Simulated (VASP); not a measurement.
Write the native input for VASP 6.6.1 that does the following.

```yaml
Task: band structure
Functional: PBE
Potentials_or_basis: VASP PAW PBE potentials, release 64 (Al, P)
Cutoff: 520 eV
k_mesh: 6 × 5 × 6
Occupations: gaussian, width 0.02 eV
Spin: no spin polarisation
Further_INCAR_settings: ALGO = Normal; EDIFF = 1e-06; NBANDS = 16
```

The structure of AlP lies in POSCAR:

```
AlP                                     
1.0
    3.8699723759      0.0000000000      0.0000000000
    0.0000000000      5.4729674200      0.0000000000
    0.0000000000      0.0000000000      3.9407999785
  Al              P             
     2     2
Direct
     0.0000000000000000    1.0000000000000000    0.0000000000000000
     0.5000000000000000    0.5000000000000000    0.5000000000000000
     1.0000000000000000    0.2500000000000000    0.5000000000000000
     0.5000000000000000    0.7500000000000000    1.0000000000000000
```

The cell was built by a generator and isn't the measured one.

These files were run (other wordings do the same):

INCAR

```
ALGO = Normal
EDIFF = 1E-6
ENCUT = 520
GGA = PE
ISIF = 2
ISMEAR = 0
KPAR = 4
LASPH = True
LCHARG = False
LREAL = False
LWAVE = False
NBANDS = 16
NELM = 80
PREC = Accurate
SIGMA = 0.02
```

KPOINTS

```
k-points
0
Gamma
  6 5 6
```

KPOINTS_OPT

```
path GXMGZRAZ,XR,MA
15
line-mode
reciprocal
 0.0000000000  0.0000000000  0.0000000000  G
 0.0000000000  0.0000000000 -0.5000000000  X

 0.0000000000  0.0000000000 -0.5000000000  X
-0.5000000000  0.0000000000 -0.5000000000  M

-0.5000000000  0.0000000000 -0.5000000000  M
 0.0000000000  0.0000000000  0.0000000000  G

 0.0000000000  0.0000000000  0.0000000000  G
 0.0000000000 -0.5000000000  0.0000000000  Z

 0.0000000000 -0.5000000000  0.0000000000  Z
 0.0000000000 -0.5000000000 -0.5000000000  R

 0.0000000000 -0.5000000000 -0.5000000000  R
-0.5000000000 -0.5000000000 -0.5000000000  A

-0.5000000000 -0.5000000000 -0.5000000000  A
 0.0000000000 -0.5000000000  0.0000000000  Z

 0.0000000000  0.0000000000 -0.5000000000  X
 0.0000000000 -0.5000000000 -0.5000000000  R

-0.5000000000  0.0000000000 -0.5000000000  M
-0.5000000000 -0.5000000000 -0.5000000000  A
```

Potentials or basis: VASP PAW PBE potentials, release 64 (Al, P).

Run with:

```console
$ cat potpaw_PBE.64/Al/POTCAR potpaw_PBE.64/P/POTCAR > POTCAR
$ mpirun -np 4 vasp_std > vasp.out
```

Results of the run:

The pressure is 0.0 GPa and the largest force is 0.138 eV/Å. The band gap on the k mesh is 1.56 eV and the band gap along the path is 1.56 eV.

Run time: 26 s on 4 MPI ranks on AMD EPYC 9R45 96-Core Processor (Zen 5), with other jobs on the host, peak memory 0.22 GiB a rank.
